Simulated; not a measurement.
The elements of this relaxed trial crystal are hidden behind letters.

```
lattice vectors (Å)
   4.1196    0.0000    0.0000
   0.0000    4.3711    0.0000
   0.0000    0.0000   11.2300
fractional positions
X 0.0000 0.0000 0.5000
X 0.0000 0.0000 0.0000
X 0.5000 0.5000 0.0000
X 0.0000 0.5000 0.7330
X 0.0000 0.5000 0.2670
Z 0.5000 0.0000 0.8033
Z 0.5000 0.0000 0.1967
Z 0.5000 0.5000 0.5000
```

Theory: DFT PBE, scalar-relativistic, plane waves, PAW. Cutoff 420 eV, Γ-centred 8×8×4 mesh (8-atom cell), Gaussian smearing of 0.10 eV, no spin polarisation.

```
Space group                              : Pmmm (No. 47)
Conventional cell                        : a = 4.120 Å, b = 4.371 Å, c = 11.230 Å
Volume per atom                          : 25.28 Å³
Density                                  : 4.14 g/cm³
Formation energy                         : −0.37 eV/atom
Gap on the 8×8×4 mesh of the 8-atom cell : 0 eV (a metal)
```

Energies are uncorrected and count from the elements' standard states at the same level.

Task: X is an s-block element of period 3 and Z is a p-block element of period 5. Which elements are they?

Result: X = Mg, Z = Te, so the formula is Mg5Te3. Density times volume gives a mean mass of 4.14 × 25.28/1.6605 = 63.0 u per atom, and this set has 63.0 u. Among the elements that the hints allow, noble gases aside, only these give it. Mg on a site of symmetry mmm has 4 Te at 3.00 Å and 4 Mg at 3.41 Å; Mg on a second site of symmetry mmm is surrounded by 4 Mg at 3.00 Å, 4 Te at 3.02 Å and 4 Mg at 3.71 Å; Te on a site of symmetry mm2 has 8 Mg at 3.02–3.11 Å; 3 more sites not described.

These runs have no spin–orbit coupling, which can matter for Te. Symmetry constrained the relaxation, so the result can be a saddle point. Another cell of the same search, in P2_1/m, lies 107 meV/atom lower, so this cell isn't the stable form at this level.

Run times: 3 of the runs behind this (PBE cell relaxation; inputs of 8 to 16 atoms) needed 32 s to 2.6 min of wall time each, on 1 to 4 threads of Intel Xeon 6975P-C (Granite Rapids). Launch command of the longest: `dft run input.yaml --threads 1 --pin off --max-ram 2560MiB --backend cpu --events-out ev --progress --plain --runs-dir out`. The hosts were shared, and the program was a development build.
